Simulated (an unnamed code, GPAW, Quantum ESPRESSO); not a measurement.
# Photoemission of a SiC sheet with a substitutional Fe in every 6 sites

Wanted: the XPS lines and the band structure of a SiC sheet with a substitutional Fe in every 6 sites.

Program: unnamed code, Quantum ESPRESSO 7.5 and GPAW 26.7.0. Level of theory: DFT, PBE, plane-wave PAW, default files, scalar-relativistic, in the first sound run; inputs show where later runs differ. Results are calculated unless marked as measured.

### Step 1. Starting point

The cell holds 2 atoms: 1 Si and 1 C. Cell: a = 3.095 Å, b = 3.095 Å, c = 16.000 Å, α = 90.0°, β = 90.0°, γ = 120.0°. It derives from SiC. Vacuum lies along c.

### Step 2. The plain sheet

The plain sheet, as typed and not relaxed, is the reference.

input.yaml

```yaml
crystal:
  lattice:
    - [3.095, 0.0, 0.0]
    - [-1.5475, 2.6803486247, 0.0]
    - [0.0, 0.0, 16.0]
  atoms:
    - { symbol: Si, position: [0.3333333333, 0.6666666667, 0.5] }
    - { symbol: C, position: [0.6666666667, 0.3333333333, 0.5] }
kpoints:
  mp_grid: { grid: [24, 24, 1] }
  band_path:
    path:
      - [0.3333333333333, 0.3333333333333, 0.0]
      - [0.0, 0.0, 0.0]
      - [0.5, 0.0, 0.0]
      - [0.3333333333333, 0.3333333333333, 0.0]
    npoints: 20
scf:
  occupations: { method: fermi_dirac, width: 0.03 }
  n_extra_bands: 8
hamiltonian:
  xc: pbe
  pseudopotentials: { kind: paw }
output:
  forces: true
  write_potential: true
  volumetric_format: []
  efg: { contact_densities: true }
  dos:
    projected: true
    de: 0.05
    e_range: [-30, 12]
    method: { smearing: { sigma: 0.1, scheme: gaussian } }
  fatbands: true
```

Started as:

```
$ dft run input.yaml --threads 8 --pin off --max-ram 22528MiB --backend cpu --events-out ev --progress --plain --runs-dir out
```

Numbers of over 12 decimals in the logs are rounded to 6 here.

The log of the run:

```text
scf.n_extra_bands = 8 over 4 filled bands (N_el = 8.0): the run solves 12 bands
Engine: dft, aarch64-unknown-linux-gnu
Pseudopotentials: kind: paw
Pseudopotential: Si, paw, valence charge 4, recommended cutoff 420 eV (normal), Si.paw
Pseudopotential: C, paw, valence charge 4, recommended cutoff 420 eV (normal), C.paw
Functional definition: PBE
  parameter kappa = 0.804
  parameter beta = 0.066725
  exchange = pbe_x(kappa = kappa, mu = beta*pi^2/3)
  correlation = pbe_c(beta = beta)
Crystal: 2 atoms, lattice volume = 132.731 Å³
Basis set: ecut = 420 eV, 2573 PW (Γ), exchange–correlation on 48×48×216 points (8 copies of the dense FFT grid, shifted against one another)
Bands: 12, of which v1, the nominal top of the filled ones, is band 4 counted from 1 (3 counted from 0)
Symmetry: 12 space group operations
Space group: P-6m2 (ITA 187), of the structure as read, at distance tolerance 5.1e-5 Å
k-points: 61 of 576 (time reversal used)
Non-local potential: Si, projectors of the file, l = 0: 2, l = 1: 2, l = 2: 2
Non-local potential: C, projectors of the file, l = 0: 2, l = 1: 2, l = 2: 1
PAW form: soft (Blöchl's): semilocal exchange-correlation on the pseudo side does not see the compensation charge
PAW one-centre angular grid: Si, 110 points (default); XC on 64 Gauss nodes
PAW one-centre angular grid: C, 110 points (default); XC on 64 Gauss nodes
Initial density: superposition of atomic densities (neutral atoms: chi_scale 0, normalization atom), corrected by the library's trained network
Initial wavefunctions: pseudopotential atomic-orbital guess
Functional: x = pbe(κ = 0.804, μ = 0.219515), c = pbe(β = 0.066725)
SCF iter   1: F=—  HF=-886.151442 eV  |F-HF|=—  |Δ(HF+E_count)|=         —  Δρ=1.35e-3  dr2=2.53e-3  ethr=1.77e-3  ⟨swp⟩=7.2  Hψ=6062  notcnv=0  defer=5
preconditioner: auto → none  [insulator: Δε(μ)=2.543 eV  Ē_g=13.105 eV  σ=0.030 eV  W_gap=1.00  n_scr=8 (ndim 8)  ℏωp=9.1 eV  f_vac=0.705  D(μ)=0.00/eV (n_scr^D=0)  ε∞_Penn≈1.5]
SCF iter   2: F=—  HF=-886.152645 eV  |F-HF|=—  |Δ(HF+E_count)|=   1.20e-3  Δρ=6.44e-4  dr2=6.24e-4  ethr=3.16e-5  ⟨swp⟩=2.9  Hψ=1762  notcnv=0  defer=156
SCF iter   3: F=—  HF=-886.153070 eV  |F-HF|=—  |Δ(HF+E_count)|=   4.26e-4  Δρ=4.30e-4  dr2=2.58e-4  ethr=7.80e-6  ⟨swp⟩=2.2  Hψ=1142  notcnv=0  defer=156
SCF iter   4: F=—  HF=-886.153084 eV  |F-HF|=—  |Δ(HF+E_count)|=   1.35e-5  Δρ=9.80e-5  dr2=9.90e-6  ethr=3.23e-6  ⟨swp⟩=2.8  Hψ=1061  notcnv=0  defer=156
SCF iter   5: F=—  HF=-886.153139 eV  |F-HF|=—  |Δ(HF+E_count)|=   5.46e-5  Δρ=2.35e-5  dr2=7.59e-7  ethr=1.24e-7  ⟨swp⟩=2.1  Hψ=1146  notcnv=0  defer=158
SCF iter   6: F=-886.153139 eV  HF=-886.153139 eV  |F-HF|=4.59e-9  |Δ(HF+E_count)|=   8.42e-7  Δρ=4.05e-6  dr2=2.66e-8  ethr=1.25e-9  ⟨swp⟩=16.7  Hψ=6242  notcnv=0
SCF 1 converged in 6 iterations: F = -886.153139 eV  dr2 = 2.66e-8
  greatest PAW one-centre occupation: 0.652 electrons in one spin orbital (limit 2), on the C atom at site 1 (counted from 0), in its partial waves of l = 0
NSCF: frozen V_eff on 61 k-points
SCF converged after 6 iterations
Free energy (F): -886.153139 eV
Harris-Foulkes:  -886.153139 eV  (|F-HF|=4.59e-9)
Internal energy: -886.153139 eV  (E = F + TS)
E sigma→0 (E₀):  -886.153139 eV
Fermi energy:    -1.498223 eV
--- Per-component energies (eV) ---
  E_band       = -66.887063
  E_kinetic    = 131.496212
  E_local      = -1578.680412  (includes V_loc(G=0)·N_el)
  E_nonlocal   = 52.704090
  E_hartree    = 721.575340
  E_xc         = -103.430747
  E_vxc        = -106.425080  (∫ρ·V_xc dr)
  E_paw        = -612.038760  (= ΣΔE_a)
  E_vpaw       = -9.130003  (= ΣTr[D̂ρ^β])
  E_aug_tail   = 0.000014  (compensation charges beyond the density's cutoff)
  E_ewald      = 502.221123
  E_smearing   = -0.000000  (= −TS)
  E_closure    = 0.000000  (closes the sum)
  Σ components = -886.153139   (vs F -886.153139, Δ=0.00e0)
--- Forces (eV/Å), atoms counted from 1 ---
  atom   1  Si    -0.00000000    -0.00000000     0.00000000
  atom   2  C      0.00000000     0.00000000     0.00000000
  max |Σ_I F_I| component: 7.40e-17 eV/Å
--- PAW observables at the nuclei: V_zz in 10²¹ V/m², potentials from the cell's mean, atoms counted from 1 ---
  atom   1  Si V_zz =   +10.758569   η = 0.0000   by run symmetry: allowed
            electrostatic potential = -1348.807422 V   contact ρ = 12808.752899 e/Å³
  atom   2  C  V_zz =    +0.620353   η = 0.0000   by run symmetry: allowed
            electrostatic potential = -405.171404 V   contact ρ = 867.256602 e/Å³
--- Band table (eV; the first three rows and the last of 61) ---
  k-point 0: bands = [-16.4439, -6.5171, -4.0835, -4.0835, 0.3116, 2.0223, 2.3614, 3.5537, ... 4 higher]
  k-point 1: bands = [-16.4153, -6.4871, -4.2159, -4.1188, 0.3624, 2.0546, 2.4021, 3.6040, ... 4 higher]
  k-point 2: bands = [-16.3297, -6.3974, -4.5850, -4.2193, 0.5013, 2.1501, 2.5186, 3.7132, ... 4 higher]
  k-point 60: bands = [-12.8999, -10.0192, -8.4088, -2.7524, -0.1887, 4.1635, 4.4790, 6.0594, ... 4 higher]
```

Run time: 2.6 s. Hardware: 8 threads of Arm Neoverse V2, shared host; peak memory 0.58 GiB; 18 s of CPU time.

This step gave:

* free energy: -886.1531 eV
* Fermi energy: -1.498 eV
* symmetry operations: 12
* gap on the k-mesh: 2.547 eV
* zero of energy: valence-band maximum
* share of occupied states in no projected shell: 0.012 of the occupied states in the window
* gap on the path: 2.547 eV
* least direct gap on the path: 2.564 eV
* valence top on path: 0 eV
* ionisation potential, upper face: 5.030 eV
* upper vacuum level less the lowest empty level (Kohn–Sham affinity): 2.482 eV
* ionisation potential, lower face: 5.030 eV

Electronic bands along the path, in eV, zero at the valence-band maximum; v1 is the highest filled band, c1 the lowest empty one:

```
  point      v4     v3     v2     v1    c1    c2    c3
      K  -10.15  -7.27  -5.66   0.00  2.56  6.92  7.23
halfway  -12.37  -4.86  -3.05  -2.38  4.76  5.24  6.46
      Γ  -13.69  -3.77  -1.33  -1.33  3.06  4.78  5.11
halfway  -12.69  -4.51  -2.71  -2.20  4.14  5.45  5.67
      M  -10.74  -7.88  -2.86  -0.70  2.55  3.85  8.01
halfway  -10.51  -7.62  -4.27  -0.43  2.63  5.60  8.18
      K  -10.15  -7.27  -5.66   0.00  2.56  6.92  7.23
```

Of the projections kept (Si1, C2, not projected), the largest for each band there; the rest of the weight can lie on other orbitals:

```
point        v4       v3       v2       v1                  c1                  c2                  c3
    K   C2 0.60  C2 0.52  C2 0.57  C2 0.96            Si1 1.00  not projected 1.00            Si1 0.36
    Γ  Si1 0.49  C2 0.49  C2 0.85  C2 0.85  not projected 0.62  not projected 0.81  not projected 0.90
    M   C2 0.58  C2 0.55  C2 0.68  C2 0.80            Si1 0.79            Si1 0.53  not projected 0.76
    K   C2 0.60  C2 0.52  C2 0.57  C2 0.96            Si1 1.00  not projected 1.00            Si1 0.36
```

The electronic bands as a text plot (rows in eV, shown from -8.0 to 5.1 only):

```
    4.8 |          ++      +++++++++++      +           ++
    4.3 |        ++  +++                 ++++++++      +
    3.7 |       +       +++           +++       +++++++
    3.2 |    +++           +++++++++++           ++
    2.7 |++++                                      ++++++++++++++
    2.1 |
    1.6 |
    1.0 |
    0.5 |
   -0.1 |***                                                *****
   -0.6 |   ****                                   *********
   -1.2 |       *             ******             **
   -1.7 |        **      ******   *******      **
   -2.3 |          **  **  **       **   ******
   -2.8 |           *******           *  **    ********
   -3.4 |          *    *****       *****              **
   -3.9 |        **    *     *******     *               **
   -4.4 |     ***    **                   *                **
   -5.0 |   **      *                      *                 *
   -5.5 |***      **                        *                 ***
   -6.1 |        *                           ***
   -6.6 |     ***                               *
   -7.2 |*****                                   **          ****
   -7.7 |                                          **********
         K                      Γ                    M          K
```

This run's widths, added to any smearing of the DOS itself: Gaussian 0.1 eV, Lorentzian 0.05 eV plus 0.05 an eV of depth. Intensity against binding energy, zero at the valence-band maximum; values in % of the maximum within 13 eV:

```
binding energy (eV)  21.2 eV  100 eV  1486.7 eV  5950 eV  8047.8 eV
                 -1     1.04    1.15      0.595    0.506      0.486
                  0     21.4    15.5       1.72    0.857      0.774
                  1     54.8    47.7       8.61     2.81       2.24
                  2     79.1    74.2       17.8     8.17       7.15
                  3     92.8    95.2       31.6     19.5       18.0
                  4     41.4    47.0       26.6     23.5       22.7
                  5     32.9    41.1       30.5     29.4       28.7
                  6     23.7    33.8       35.9     38.4       37.9
                  7     34.8    49.1       67.9     79.8       79.5
                  8     13.7    19.6       27.4     32.2       32.2
                  9     2.38    7.67       9.16     8.77       8.49
                 10     4.51    30.0       32.0     25.5       23.9
                 11     10.5    84.8       97.6     82.8       78.6
                 12        -    61.1       81.6     77.0       74.4
                 13        -    50.0       77.1     78.0       76.1
                 14        -    15.6       25.1     25.9       25.3
                 15        -    4.08       6.05     6.06       5.90
```

From the valence-band maximum. The planar mean, electrostatic potential by z:

```
z (Å)  planar mean, electrostatic potential (eV)
    0                                       5.03
    1                                       5.03
    2                                       5.03
    3                                       5.03
    4                                       5.03
    5                                       5.02
    6                                       4.84
    7                                       1.47
    8                                      -20.8
    9                                       1.47
   10                                       4.84
   11                                       5.02
   12                                       5.03
   13                                       5.03
   14                                       5.03
   15                                       5.03
```

Recipe: projected DOS times atomic cross section and asymmetry factor (linear light, 10° from the polarisation), occupied states only, Fermi edge at 300 K, a Lorentzian width of 0.05 eV growing by 0.05 eV per eV of binding energy, and a resolution of 0.1 eV. Each atom is damped by exp[−depth/(λ cos θ)], θ = 0° from the normal, λ from the universal curve. Curves are cut 10 eV under the photon energy, above any shell that the free atom's threshold puts out of reach, or at the lower edge of the window: 11.2 eV at 21.2 eV, 15.4 eV at 100 eV, 15.4 eV at 1486.7 eV, 15.4 eV at 5950 eV and 15.4 eV at 8047.8 eV. Matrix elements of the solid and inelastic losses aren't modelled, nor non-dipole terms, which matter above 3 keV.

Share of each shell in the spectrum's area (%), by photon energy:

```
shell  21.2 eV  100 eV  1486.7 eV  5950 eV  8047.8 eV
Si 3s      0.8    10.6       49.3     69.1       71.8
Si 3p      1.7    18.3       11.9      3.3        2.4
 C 2s      4.0    32.3       37.0     27.4       25.5
 C 2p     93.4    38.8        1.8      0.3        0.2
```

(Continued in part 2 of 10.)

[Logs are printed without paths, hosts, clocks, repeated set-up lines and the standing remarks that a program may print on its own settings, such as how far it seeks lower states.]

[Hosts, paths, dates, database ids (printed as entryN), source tags and the programs' standing remarks are cut or masked in the printed files.]

[Maps of the electrostatic potential energy from the unnamed code leave out the sawtooth potential of an applied field or a dipole correction, so their vacuum need not be flat; work functions include it.]
